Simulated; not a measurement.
Band gaps on a Γ-centred 6×6×6 mesh, computed with HSE06 (plane waves, PAW datasets (generated hard set); cutoff 700 eV), no spin polarisation, no spin–orbit coupling; exchange singularity: regularized.

Task: Which crystal has a gap of 2.99 eV, direct?
A. GaAs (zinc blende, a = 5.750 Å)
B. TlCl (CsCl, a = 3.900 Å)
C. CeO2 (fluorite, a = 5.460 Å)
D. LuN (rock salt, a = 4.760 Å)
E. TePb (rock salt, a = 6.570 Å)
F. BN (zinc blende, a = 3.630 Å)

Result: B. TlCl 2.99 eV, direct; BN 5.77 eV, indirect; CeO2 3.70 eV, indirect; GaAs 1.00 eV, direct; LuN 0.89 eV, indirect; TePb 1.24 eV, direct.

A gap read on the mesh is an upper bound of this method's gap, since the mesh can miss a band edge. Spin–orbit coupling is left out; with heavy elements it can shift the gap and split levels by tenths of an eV. Potentials made with PBE were used with another functional.
